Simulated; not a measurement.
Two states of ScCuO2

```
Cu Sc O
1.0
    11.79877    0.00000    0.00000
    -0.41644   -3.20511    0.00000
     0.00000    0.00000   19.37862
Cu Sc O
2 2 4
Cartesian
  1.8355 -2.4184 10.8786
  8.2188 -0.0923 10.5956
  11.4774 -0.4723 9.2810
  5.1238 -1.3408 10.6357
  0.2766 -2.3184 10.4504
  6.2450 -3.1561 10.0881
  4.7204 -1.2405 8.6338
  10.5740 -1.9007 8.5000
```

Method: r2SCAN, with U_eff = 5.97 eV on Cu d (all-electron-ortho-atomic projectors), dipole correction along c with an applied field of -0.247 V/Å; PAW, plane waves to 500 eV, 2×6×1 (shifted by 0, 0.5, 0 steps) mesh, cold occupations (width 0.0236 eV), atoms fixed.

State A: O7 down (collinear spin). State B: no moments (no spin polarisation).

Problem. Which state is lower, and how do they differ?

Solution. State A is lower by 60.5 meV an atom at zero smearing.

| state | free energy (meV/atom) | largest moment in a small sphere (μB) | net moment (μB/cell) | gap on mesh (eV) | pressure (GPa) | largest force (eV/Å) |
| --- | --- | --- | --- | --- | --- | --- |
| A | 0.0 | 0.86 | 0.00 | 0.10 | 0.0 | 6.29 |
| B | 60.5 | 0.00 | 0.00 | 0.15 | -0.3 | 6.67 |

Origin: a slab in vacuum, so it need not be a known compound. Caveats: the exchange-correlation potential is rough where the density is thin; the k mesh is coarse if the cell is a metal; atoms or cell far from equilibrium; the gap is not wide against the smearing; stress is the mean over slab and vacuum; an odd or shifted mesh can miss the band edges, so this level's true gap may be smaller.

Of two timed runs behind this (inputs of 8 atoms), the shorter took 36 s of wall time and the longer 91 s, on 4 threads (processor not recorded). The program was a development build.
